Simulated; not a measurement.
## HfS₂ (CdI2 type) under strain

HfS₂, CdI2 type, relaxed with r2SCAN+rVV10. The symmetry is P-3m1 (No. 164, trigonal); conventional cell a = 3.630 Å, c = 5.878 Å, 22.36 Å³ an atom. Hf is surrounded by 6 S at 2.54 Å; S is surrounded by 3 Hf at 2.54 Å.

The axes x, y and z are those of this cell:
```
Hf S
1.0
     3.63030    0.00000    0.00000
    -1.81515    3.14393    0.00000
     0.00000    0.00000    5.87836
Hf S
1 2
Direct
  0.00000 0.00000 0.00000
  0.33333 0.66667 0.24463
  0.66667 0.33333 0.75537
```

Unstrained: The PBE gap is indirect, 1.027 eV (k = (-0.083, 0.003, 0.003) to L), below the direct gap of 1.893 eV at k = (0, 1/4, 1/4). With r2SCAN the valence top lies at k = (-0.083, 0.003, 0.003) and the conduction bottom at L, 1.345 eV higher; the smallest vertical gap, at k = (0, 1/4, 1/4), is 2.241 eV. HSE06 gives an indirect gap of 1.851 eV, from k = (-0.083, 0.003, 0.003) to L; the least direct gap is 2.821 eV at k = (0, 1/4, 1/4). Meshes: PBE 12×12×4, r2SCAN 12×12×4, HSE06 6×6×4. Strains are changes of length per length, and xy shears are angles. After each strain the atoms were relaxed again with r2SCAN+rVV10 within the symmetry that the strain leaves, so tilts or polar shifts that break it weren't tested; points keep the names that they have in the unstrained zone. (Simulation; spin polarisation is off.)

Changes of the least gap in eV (an overlap counts as a negative gap):
```json
{"strain": "uniaxial +4.0 % along z", "volume change (%)": "+4.0", "space group": "P-3m1", "PBE": "+0.133", "r2SCAN": "+0.156", "HSE06": "+0.143"}
{"strain": "epitaxial -5.0 % in the xy plane, free normal strain +1.99 %", "volume change (%)": "-8.0", "space group": "P-3m1", "PBE": "-0.671", "r2SCAN": "-0.682", "HSE06": "-0.759"}
{"strain": "isotropic +1.0 % on every length", "volume change (%)": "+3.0", "space group": "P-3m1", "PBE": "+0.107", "r2SCAN": "+0.110", "HSE06": "+0.122"}
{"strain": "xy shear, engineering strain (angle) -2.5 %", "volume change (%)": "0.0", "space group": "P-1", "PBE": "-0.042", "r2SCAN": "-0.046", "HSE06": "-0.049"}
{"strain": "isotropic -2.0 % on every length", "volume change (%)": "-5.9", "space group": "P-3m1", "PBE": "-0.256", "r2SCAN": "-0.264", "HSE06": "-0.293"}
```

Uniaxial +4.0 % along z, other directions held. HSE06: the gap goes from 1.851 to 1.994 eV (+0.143 eV); the edges go from (-0.083, 0.003, 0.003) → L to Γ → L. Stress change with PBE, compression positive: xx -0.28, yy -0.28, zz -1.02 GPa.

Epitaxial -5.0 % in the xy plane, free normal strain +1.99 %. HSE06: the gap goes from 1.851 to 1.092 eV (-0.759 eV); the edges go from (-0.083, 0.003, 0.003) → L to Γ → L. Stress change with PBE, compression positive: xx +10.12, yy +10.12, zz +0.65 GPa.

Isotropic +1.0 % on every length. HSE06: the gap goes from 1.851 to 1.973 eV (+0.122 eV); the edges go from (-0.083, 0.003, 0.003) → L to (-0.109, 0.052, 0) → L. Stress change with PBE, compression positive: xx -1.72, yy -1.72, zz -0.56 GPa.

Xy shear, engineering strain (angle) -2.5 %. HSE06: the gap goes from 1.851 to 1.802 eV (-0.049 eV); the L points, equivalent before, split by 80 meV, and the conduction bottom lies at those like (1/2, 1/2, 1/2); the edges go from (-0.083, 0.003, 0.003) → L to (-0.073, -0.021, 0) → L. Stress change with PBE, compression positive: xx 0.00, yy +0.06, zz 0.00, xy +1.42, xz -0.11 GPa.

Isotropic -2.0 % on every length. HSE06: the gap goes from 1.851 to 1.558 eV (-0.293 eV); the edges go from (-0.083, 0.003, 0.003) → L to (-0.057, 0.026, 0) → L. Stress change with PBE, compression positive: xx +4.06, yy +4.06, zz +1.60 GPa.

Spin-orbit coupling is left out, which matters wherever the heavy atoms make up the band edges.

Where an edge lies off the special points, it is a point of the mesh or the k point where a search put PBE's edge or least direct gap, reused for the other functionals, whose own edges may lie a little apart.

Coordinates of k points refer to the reciprocal vectors of the primitive cell of the runs.

The meshes of the hybrids are coarse, so their gaps aren't converged to the digits shown.

Wall times with 3 atoms in the input: PBE single point (6 runs), 1.8 to 7.1 s each; r2SCAN single point (6 runs), 4.5 to 17 s each; HSE06 single point (6 runs), 54 to 94 s each. They ran on 4 threads of Arm Neoverse V1. Launch command: `dft run input.yaml --threads 4 --pin off --max-ram 4608MiB --backend cpu --events-out ev --progress --plain --runs-dir out`. Each time covers all that its run computed. The hosts were shared, and the program was a development build.
